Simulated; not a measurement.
## How an unstable Sr2Be structure lowers its energy

Theory: DFT PBE, scalar-relativistic, plane waves, PAW. All cells share a 420 eV cutoff and Γ-centred k meshes spaced at most 0.3 Å⁻¹ (0.19 for metals, 2π included).

The start was the cubic Laves (C15) type (Fd-3m, No. 227), relaxed within its symmetry. A cell of 6 atoms (1 times the primitive one) was then disturbed at random, relaxed without symmetry and relaxed once more on a fine mesh. For metals, differences of a few meV/atom aren't resolved.

Before:

```cif
data_structure
_symmetry_space_group_name_H-M 'Fd-3m:1'
_symmetry_Int_Tables_number 227
_cell_length_a 9.9586
_cell_length_b 9.9586
_cell_length_c 9.9586
_cell_angle_alpha 90.000
_cell_angle_beta 90.000
_cell_angle_gamma 90.000
_cell_volume 987.63
loop_
_atom_site_label
_atom_site_type_symbol
_atom_site_symmetry_multiplicity
_atom_site_Wyckoff_symbol
_atom_site_fract_x
_atom_site_fract_y
_atom_site_fract_z
_atom_site_occupancy
Sr1 Sr 16 c 0.12500 0.12500 0.12500 1
Be1 Be 8 b 0.00000 0.00000 0.50000 1
```

After:

```cif
data_structure
_symmetry_space_group_name_H-M 'C2/m'
_symmetry_Int_Tables_number 12
_cell_length_a 11.0044
_cell_length_b 7.0609
_cell_length_c 7.7878
_cell_angle_alpha 90.000
_cell_angle_beta 133.707
_cell_angle_gamma 90.000
_cell_volume 437.43
loop_
_atom_site_label
_atom_site_type_symbol
_atom_site_symmetry_multiplicity
_atom_site_Wyckoff_symbol
_atom_site_fract_x
_atom_site_fract_y
_atom_site_fract_z
_atom_site_occupancy
Sr1 Sr 4 i 0.16536 0.50000 0.86008 1
Sr2 Sr 4 i 0.81339 0.00000 0.48559 1
Be1 Be 4 g 0.00000 0.84555 0.00000 1
```

Is this a distortion of the same structure or a reconstruction, and what lowers the energy?

A reconstruction, from Fd-3m (No. 227) to C2/m (No. 12). Each Sr has on average 11 Sr contacts in place of 6, longer on average (3.52 → 4.20 Å); Be–Sr bonds form, at 3.18 Å; Be–Be bonds form, at 2.18 Å.

What does it gain?

864 meV/atom, with the volume going from 41.15 to 36.45 Å³/atom. Against the elements the energy goes from 1.21 to 0.35 eV/atom, so the compound stays hypothetical.

Cost: 4 runs of about 13 core-minutes in all, on Arm Neoverse V1 (shared hosts).